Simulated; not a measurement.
**TaC (rocksalt type): a single-point run**

Aim: a sound single-point run of TaC (rocksalt type). The structure is shown as the input types it.

Method: DFT, PBEsol, PAW with the program's default frozen-core files, scalar-relativistic.

## 1. The starting structure

Symmetry: Fm-3m, No. 225, cubic system. Conventional cell: a = 3.745 Å, b = 3.745 Å, c = 3.745 Å, α = 90.00°, β = 90.00°, γ = 90.00°. Around Ta (site symmetry m-3m) lie 6 C at 1.87 Å. C (site symmetry m-3m) is surrounded by 6 Ta at 1.87 Å.

Structure file:

```
Ta C
1.0
     0.00000    1.87238    1.87238
     1.87238    0.00000    1.87238
     1.87238    1.87238    0.00000
Ta C
1 1
Direct
  0.00000 0.00000 0.00000
  0.50000 0.50000 0.50000
```

## 2. The run

Input file input.yaml:

```yaml
crystal:
  lattice:
    - [0.0, 1.872379356, 1.872379356]
    - [1.872379356, 0.0, 1.872379356]
    - [1.872379356, 1.872379356, 0.0]
  atoms:
    - { symbol: Ta, position: [0.0, 0.0, 0.0] }
    - { symbol: C, position: [0.5, 0.5, 0.5] }
kpoints:
  mp_grid: { grid: [1, 1, 1] }
scf:
  occupations: { method: fermi_dirac, width: 0.05 }
  max_iter: 80
hamiltonian:
  xc: pbesol
  pseudopotentials: { kind: paw }
output:
  forces: true
  stress: true
  eigenvalues: true
  populations: true
```

Started as:

```sh
$ dft run input.yaml --threads 1 --pin off --max-ram 2048MiB --backend cpu --events-out ev --progress --plain --runs-dir out
```

Q: Will this input give a usable result? If not, why, and what should change?

The program finished normally. It gives a pressure of 777 GPa, which is large; a structure far from rest gives such values too, whatever the setting.

In the input, kpoints.mp_grid.grid is [1, 1, 1]. Band dispersion is ignored when only one k-point is used.

The test: set kpoints.mp_grid.grid to [17, 17, 17].

Time and hardware: of two timed runs behind this (inputs of 2 atoms), the shorter needed 0.87 s of wall time and the longer 3 s, on one thread of Intel Xeon Platinum 8375C (Ice Lake). The hosts were shared with other jobs. The program was a development build.
